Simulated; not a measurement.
Computed with DFT PBE, scalar-relativistic, plane waves, PAW. All cells share a 420 eV cutoff and Γ-centred k meshes spaced at most about 0.3 Å⁻¹ (about 0.25 or finer for metals, 2π included). No spin polarisation.

Temperature and zero-point effects are left out.

Two relaxed structures of CsAs3:

A.

```
Cs As
1.0
     7.41994    0.00000    0.00000
    -3.70997    6.42586    0.00000
     0.00000    0.00000    5.51780
Cs As
2 6
Cartesian
  3.7100 2.1420 1.3794
  0.0000 4.2839 4.1383
  1.2594 0.7271 4.1383
  6.1605 0.7271 4.1383
  3.7100 4.9716 4.1383
  2.4505 5.6987 1.3794
  -2.4505 5.6987 1.3794
  0.0000 1.4543 1.3794
```

B.

```
Cs As
1.0
    -1.73321    3.36876    5.19755
     1.73321   -3.36876    5.19755
     1.73321    3.36876   -5.19755
Cs As
1 3
Direct
  0.50000 0.00000 0.50000
  0.82121 0.82121 0.00000
  0.17879 0.17879 0.00000
  0.00000 0.50000 0.50000
```

Question: Which form is favoured at zero pressure, and by what margin per atom?

Answer: A is lower, by 152 meV/atom. A has the Ni3Sn (D0_19) type, space group P6_3/mmc (No. 194), 32.9 Å³/atom and no gap on its mesh; B has space group Immm (No. 71), 30.3 Å³/atom and no gap. A holds As–As units of three or more atoms (shortest 2.52 Å); B holds As–As chains (shortest 2.54 Å). The lower one is the more open, so pressure narrows the difference. In A, Cs is surrounded by 12 As at 3.77–3.95 Å; As is surrounded by 2 As at 2.52 Å, 4 As at 3.12 Å and 4 Cs at 3.77–3.95 Å. In B, Cs is surrounded by 2 Cs at 3.47 Å and 12 As at 3.76–3.85 Å; As on a site of symmetry mm2 is surrounded by 2 As at 2.54 Å, 2 As at 3.47 Å, 1 As at 3.72 Å and 4 Cs at 3.76–3.85 Å; As on a site of symmetry mmm is surrounded by 4 As at 2.54 Å, 2 As at 3.47 Å and 4 Cs at 3.79 Å. Both come from invented guesses.

Cells relaxed within their symmetry can be saddle points.
